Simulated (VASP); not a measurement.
# CdTe: G0W0 on PBE, by volume over the given one and cell

CdTe, F-43m (no. 216), 2 atoms in the cell. PBE, GW; PAW potentials Te_GW, Cd_GW (PBE set).

| Volume over the given one | Cell | Quasiparticle gap on the mesh (eV) | Gap of the starting point on the mesh (eV) | Quasiparticle gap at the zone centre (eV) | Starting gap at the zone centre (eV) | Correction of the gap between the band edges on the mesh (eV) | Time (s) |
|---|---|---|---|---|---|---|---|
| 0.94 | scale = 0.94 | 1.84 | 1.04 | 1.84 | 1.04 | 0.80 | 66 |
| 0.97 | scale = 0.97 | 1.71 | 0.95 | 1.71 | 0.95 | 0.76 | 67 |
| 1 | as given | 1.59 | 0.85 | 1.59 | 0.85 | 0.73 | 91 |
| 1.03 | scale = 1.03 | 1.47 | 0.76 | 1.47 | 0.76 | 0.71 | 67 |

Limits: spin-orbit coupling is left out, which can change the gap by several tenths of an eV or more with Te; the gaps are those between levels on the mesh, so a band edge that lies off it isn't seen.

## Input of the first row

INCAR.step1:
```
ALGO     = Normal         # electronic algorithm
EDIFF    = 1E-8           # SCF threshold, eV
ENCUT    = 300            # plane-wave cutoff, eV
GGA      = PE             # functional
ISMEAR   = 0              # smearing method
KPAR     = 4            
LASPH    = True           # aspherical terms in the spheres
LCHARG   = False          # write CHGCAR
LREAL    = False          # projectors in reciprocal space
LWAVE    = True           # write WAVECAR
NELM     = 150            # most SCF steps
PREC     = Accurate       # precision mode
SIGMA    = 0.05           # smearing width, eV
```

INCAR.step2, as INCAR.step1 but for:
```
- ALGO = Normal
- NELM = 150
+ ALGO = Exact
+ ISTART = 1
+ LOPTICS = True
+ NBANDS = 216
+ NELM = 1
```

INCAR.step3, as INCAR.step2 but for:
```
- ALGO = Exact
- EDIFF = 1E-8
- LOPTICS = True
- LWAVE = True
- NELM = 1
+ ALGO = EVGW0
+ ENCUTGW = 130
+ LWAVE = False
+ NBANDSGW = 13
+ NELMGW = 1
+ NOMEGA = 96
+ OMEGAMAX = 20
+ PRECFOCK = Fast
```

KPOINTS:
```
k-points
0
Gamma
  4 4 4
```

POSCAR:
```
CdTe
1.0
    0.0000000000      3.1395734784      3.1395734784
    3.1395734784      0.0000000000      3.1395734784
    3.1395734784      3.1395734784      0.0000000000
Te Cd
1 1
Direct
    0.7500000000      0.7500000000      0.7500000000
    0.0000000000      0.0000000000      0.0000000000
```

Commands (each step's output is kept before the next begins):
```
cat potpaw_PBE.64/Te_GW/POTCAR potpaw_PBE.64/Cd_GW/POTCAR > POTCAR
cp INCAR.step1 INCAR
mpirun -np 4 vasp_std > vasp.out
cp INCAR.step2 INCAR
mpirun -np 4 vasp_std > vasp.out
cp INCAR.step3 INCAR
mpirun -np 4 vasp_std > vasp.out
```

VASP 6.6.1 took 66 s on 4 cores (Intel Xeon Platinum 8559C (Emerald Rapids)), a shared host.
